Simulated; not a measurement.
Calculated with an electronic-structure code: H4PdCl2O2, relaxation

The command:

```bash
dft run input.yaml --threads 2 --pin off --max-ram 4096MiB --backend cpu --events-out ev --progress --plain --runs-dir out
```

The input file (plane waves):

```yaml
crystal:
  lattice:
    - [6.424874, 0.0, 0.0]
    - [-1.2419, 5.724462, 0.0]
    - [0.0, 0.0, 12.599485]
  atoms:
    - { symbol: Pd, position: [0.720583, 0.97519, 0.221393] }
    - { symbol: Cl, position: [0.070537, 0.226758, 0.148235] }
    - { symbol: Cl, position: [0.701317, 0.76323, 0.035576] }
    - { symbol: O, position: [0.207152, 0.744305, 0.030168] }
    - { symbol: O, position: [0.577368, 0.252334, 0.153983] }
    - { symbol: H, position: [0.361711, 0.783824, 0.049547] }
    - { symbol: H, position: [0.150629, 0.595407, 0.063863] }
    - { symbol: H, position: [0.42819, 0.230445, 0.153511] }
    - { symbol: H, position: [0.636318, 0.391123, 0.132744] }
kpoints:
  mp_grid: { grid: [3, 3, 1], shift: [0.5, 0.5, 0.0] }
magnetization:
  spin_polarized: true
scf:
  occupations: { method: fermi_dirac, width: 0.016 }
  lower_state_search: "off"
hamiltonian:
  pseudopotentials: { kind: paw }
  xc: r2scan
basis:
  ecutwfc: 500
  fft_grid_basis: typed
relax:
  max_steps: 60
  f_tol: 0.03
output:
  forces: true
  stress: true
  eigenvalues: true
  populations: true
  elf: true
  write_potential: true
  volumetric_format: npy
  dos:
    e_range: [-12, 8]
    de: 0.05
    projected: { site_lists: { Cl: [Cl], H: [H], O: [O], Pd: [Pd] } }
    method: { smearing: { sigma: 0.1, scheme: gaussian } }
  bader: false
checkpoint:
  read: saved_state
```

Origin of the cell: a slab in vacuum, so it need not be a known compound.

The saved state is a converged single point of the same cell, with its larger moments on Pd1 up.

Steps:

```csv
step,ΔF (meV/atom),max force component (eV/Å),SCF iterations,step was
1,0.0,7.075,11,accepted
2,-131.1,1.490,10,accepted
3,-173.7,1.057,9,accepted
4,-190.2,2.370,9,accepted
5,-212.3,0.813,9,accepted
6,-218.9,0.288,9,accepted
7,-225.2,0.466,9,accepted
8,-232.2,0.461,9,accepted
9,-234.6,0.714,8,accepted
10,-236.0,0.774,7,accepted
11,-240.8,0.190,9,accepted
12,-243.3,0.211,11,accepted
13,-244.5,0.309,11,accepted
14,-243.4,0.158,8,rejected
15,-245.4,0.037,12,accepted
16,-245.5,0.027,11,accepted
17,-245.5,0.022,10,accepted
```

Step 1, with forces in eV/Å:

```xyz
9
Lattice="6.425 0.000 0.000 -1.242 5.724 0.000 0.000 0.000 12.599" Properties=species:S:1:pos:R:3:forces:R:3 pbc="T T T" step=1
Pd    3.419    5.582    2.789    0.936    0.756   -2.598
Cl    0.172    1.298    1.868   -0.713   -0.539    0.810
Cl    3.558    4.369    0.448   -0.133    0.354    1.638
O     0.407    4.261    0.380    1.206    0.395    0.551
O     3.396    1.444    1.940   -0.325   -7.075    2.921
H     1.351    4.487    0.624   -1.327   -0.587   -0.568
H     0.228    3.408    0.805    0.087    0.140   -0.104
H     2.465    1.319    1.934   -1.759   -0.211   -0.144
H     3.603    2.239    1.673    2.027    6.767   -2.506
```

Step 2, with forces in eV/Å:

```xyz
9
Lattice="6.425 0.000 0.000 -1.242 5.724 0.000 0.000 0.000 12.599" Properties=species:S:1:pos:R:3:forces:R:3 pbc="T T T" step=2
Pd    3.494    5.615    2.612    0.538    0.412   -1.490
Cl    0.149    1.282    1.941   -0.279   -0.104    0.536
Cl    3.550    4.372    0.581   -0.015   -0.083    0.859
O     0.398    4.283    0.412    0.544    0.110    0.367
O     3.376    1.426    1.987    0.066   -1.128    1.007
H     1.349    4.453    0.588   -0.690   -0.318   -0.321
H     0.229    3.410    0.795    0.050    0.172   -0.127
H     2.424    1.301    1.922   -0.564   -0.103   -0.156
H     3.628    2.266    1.623    0.349    1.043   -0.677
```

Step 3, with forces in eV/Å:

```xyz
9
Lattice="6.425 0.000 0.000 -1.242 5.724 0.000 0.000 0.000 12.599" Properties=species:S:1:pos:R:3:forces:R:3 pbc="T T T" step=3
Pd    3.565    5.671    2.440   -0.005    0.372   -0.285
Cl    0.170    1.350    2.040    0.109    0.241    0.249
Cl    3.565    4.265    0.665   -0.010   -0.495   -0.153
O     0.370    4.322    0.479    0.684   -0.135    0.256
O     3.342    1.484    2.143   -0.422    0.891   -1.057
H     1.346    4.404    0.521   -0.691   -0.129   -0.184
H     0.217    3.410    0.771   -0.048    0.289   -0.102
H     2.404    1.261    1.886    0.759   -0.001    0.293
H     3.617    2.241    1.516   -0.376   -1.032    0.980
```

Step 5, with forces in eV/Å:

```xyz
9
Lattice="6.425 0.000 0.000 -1.242 5.724 0.000 0.000 0.000 12.599" Properties=species:S:1:pos:R:3:forces:R:3 pbc="T T T" step=5
Pd    3.667    5.742    2.075    0.062    0.047   -0.093
Cl    0.187    1.557    2.207   -0.109    0.005    0.072
Cl    3.679    4.063    0.538   -0.029   -0.096   -0.072
O     0.451    4.457    0.696    0.813   -0.430   -0.155
O     3.294    1.406    2.128   -0.164    0.152   -0.219
H     1.384    4.318    0.417   -0.778    0.167    0.181
H     0.144    3.545    0.844    0.020    0.451    0.028
H     2.368    1.105    1.985    0.233    0.010    0.009
H     3.423    2.215    1.571   -0.047   -0.306    0.246
```

Step 6, with forces in eV/Å:

```xyz
9
Lattice="6.425 0.000 0.000 -1.242 5.724 0.000 0.000 0.000 12.599" Properties=species:S:1:pos:R:3:forces:R:3 pbc="T T T" step=6
Pd    3.730    5.781    1.926    0.064   -0.155   -0.018
Cl    0.167    1.646    2.233   -0.062   -0.036    0.022
Cl    3.705    4.016    0.486   -0.060    0.012    0.000
O     0.469    4.496    0.714    0.256    0.062   -0.015
O     3.300    1.362    2.170   -0.288   -0.050   -0.180
H     1.304    4.259    0.286   -0.161    0.079    0.093
H     0.122    3.645    1.016    0.013    0.126   -0.004
H     2.410    1.003    1.961    0.247    0.074    0.054
H     3.391    2.202    1.669   -0.008   -0.113    0.048
```

Step 7, with forces in eV/Å:

```xyz
9
Lattice="6.425 0.000 0.000 -1.242 5.724 0.000 0.000 0.000 12.599" Properties=species:S:1:pos:R:3:forces:R:3 pbc="T T T" step=7
Pd    3.723    5.718    1.899    0.005    0.007    0.052
Cl    0.116    1.623    2.241   -0.080   -0.022   -0.031
Cl    3.683    3.963    0.454    0.068   -0.049   -0.077
O     0.572    4.615    0.828    0.131   -0.462   -0.105
O     3.283    1.296    2.131   -0.080    0.027   -0.035
H     1.319    4.325    0.275   -0.298    0.197    0.268
H     0.130    3.774    1.053    0.179    0.466   -0.032
H     2.395    0.948    1.926    0.067   -0.110   -0.037
H     3.375    2.146    1.654    0.008   -0.055   -0.002
```

Step 9, with forces in eV/Å:

```xyz
9
Lattice="6.425 0.000 0.000 -1.242 5.724 0.000 0.000 0.000 12.599" Properties=species:S:1:pos:R:3:forces:R:3 pbc="T T T" step=9
Pd    3.728    5.667    1.863   -0.014    0.177    0.074
Cl    0.003    1.684    2.168   -0.033   -0.037   -0.026
Cl    3.718    3.917    0.397    0.051   -0.037   -0.076
O     0.723    4.814    1.045    0.071   -0.714   -0.524
O     3.224    1.170    2.063   -0.371   -0.010   -0.278
H     1.317    4.430    0.367   -0.312    0.363    0.504
H     0.161    4.060    1.290    0.092    0.265    0.030
H     2.437    0.668    1.723    0.449    0.056    0.181
H     3.287    1.998    1.546    0.068   -0.063    0.115
```

Step 10, with forces in eV/Å:

```xyz
9
Lattice="6.425 0.000 0.000 -1.242 5.724 0.000 0.000 0.000 12.599" Properties=species:S:1:pos:R:3:forces:R:3 pbc="T T T" step=10
Pd    3.753    5.718    1.865    0.053    0.092    0.027
Cl    0.024    1.736    2.141   -0.046   -0.036    0.004
Cl    3.757    3.963    0.397   -0.070   -0.009    0.009
O     0.661    4.793    1.022    0.760   -0.774   -0.644
O     3.216    1.172    2.031   -0.145   -0.027   -0.189
H     1.360    4.315    0.502   -0.774    0.671    0.615
H     0.085    4.072    1.319    0.030    0.155    0.000
H     2.471    0.636    1.662    0.132   -0.046    0.121
H     3.269    2.003    1.522    0.058   -0.031    0.055
```

Step 11, with forces in eV/Å:

```xyz
9
Lattice="6.425 0.000 0.000 -1.242 5.724 0.000 0.000 0.000 12.599" Properties=species:S:1:pos:R:3:forces:R:3 pbc="T T T" step=11
Pd    3.852    5.803    1.955    0.105   -0.046   -0.046
Cl    0.080    1.843    2.225   -0.085   -0.006    0.003
Cl    3.717    3.985    0.546   -0.070    0.086    0.050
O     0.593    4.835    0.924   -0.160   -0.035   -0.032
O     3.202    1.072    1.983    0.030    0.046   -0.061
H     1.340    4.410    0.489    0.191   -0.084   -0.115
H     0.078    4.091    1.271    0.001    0.103    0.031
H     2.524    0.459    1.585   -0.020    0.021    0.102
H     3.213    1.909    1.484    0.011   -0.084    0.073
```

Step 12, with forces in eV/Å:

```xyz
9
Lattice="6.425 0.000 0.000 -1.242 5.724 0.000 0.000 0.000 12.599" Properties=species:S:1:pos:R:3:forces:R:3 pbc="T T T" step=12
Pd    3.922    5.815    1.998    0.070   -0.045   -0.107
Cl    0.035    1.937    2.270   -0.040   -0.050   -0.004
Cl    3.639    3.990    0.612    0.029    0.086    0.089
O     0.584    4.862    0.808   -0.211    0.030    0.015
O     3.224    0.997    2.013   -0.029    0.054   -0.014
H     1.355    4.414    0.439    0.173   -0.090   -0.097
H     0.053    4.141    1.178    0.030    0.084    0.006
H     2.568    0.384    1.569    0.007    0.132    0.062
H     3.219    1.868    1.574   -0.029   -0.201    0.049
```

Step 13, with forces in eV/Å:

```xyz
9
Lattice="6.425 0.000 0.000 -1.242 5.724 0.000 0.000 0.000 12.599" Properties=species:S:1:pos:R:3:forces:R:3 pbc="T T T" step=13
Pd    3.979    5.816    1.982    0.016   -0.023   -0.072
Cl    0.016    1.986    2.263   -0.040   -0.071   -0.025
Cl    3.613    3.950    0.672    0.021    0.112    0.097
O     0.569    4.919    0.680    0.154   -0.069    0.004
O     3.232    0.914    2.097   -0.023    0.048   -0.043
H     1.372    4.456    0.379   -0.156    0.051    0.017
H     0.022    4.214    1.055    0.031    0.011   -0.026
H     2.580    0.332    1.600    0.081    0.249    0.031
H     3.213    1.821    1.734   -0.084   -0.309    0.016
```

Step 16, with forces in eV/Å:

```xyz
9
Lattice="6.425 0.000 0.000 -1.242 5.724 0.000 0.000 0.000 12.599" Properties=species:S:1:pos:R:3:forces:R:3 pbc="T T T" step=16
Pd    3.987    5.832    1.960    0.027   -0.015    0.017
Cl    0.039    1.986    2.217   -0.011    0.006   -0.017
Cl    3.619    3.953    0.700   -0.005    0.005   -0.002
O     0.575    4.929    0.675    0.004    0.007   -0.006
O     3.228    0.896    2.140   -0.011    0.001   -0.013
H     1.359    4.475    0.331   -0.009    0.002    0.002
H     0.030    4.212    1.028    0.003   -0.005    0.005
H     2.580    0.329    1.632    0.014    0.019    0.008
H     3.181    1.795    1.777   -0.011   -0.018    0.006
```

Step 17, with forces in eV/Å:

```xyz
9
Lattice="6.425 0.000 0.000 -1.242 5.724 0.000 0.000 0.000 12.599" Properties=species:S:1:pos:R:3:forces:R:3 pbc="T T T" step=17
Pd    3.997    5.832    1.968   -0.002   -0.005   -0.002
Cl    0.030    2.003    2.189    0.007   -0.002   -0.002
Cl    3.611    3.952    0.717    0.002    0.000   -0.002
O     0.575    4.938    0.663   -0.002    0.022   -0.003
O     3.229    0.880    2.157   -0.002    0.004    0.002
H     1.359    4.490    0.311   -0.006   -0.003    0.007
H     0.035    4.215    1.012    0.000   -0.013    0.003
H     2.585    0.317    1.642    0.006   -0.001   -0.007
H     3.176    1.782    1.803   -0.004   -0.001    0.004
```

```
Free energy lowered by                                  : 245.5 meV/atom
Final pressure                                          : -0.06 GPa
Relaxation steps listed                                 : 17
Site moments at the end (small spheres, which read low) : Pd1 +1.1 μB
Total moment                                            : 2.00 μB
```

Caveats: no dipole correction across the slab; stress and pressure are means over slab and vacuum; the SCF threshold is looser than advised for a stress; the exchange-correlation potential is rough where the density is thin; the given cell is far from equilibrium, with atoms too close or a volume far off; the magnetic state was chosen at the start cell and may not be the lowest after relaxing.

It ran for 20 min on 2 threads of Arm Neoverse V1 (shared host), peak memory 1.6 GiB, from a saved density.
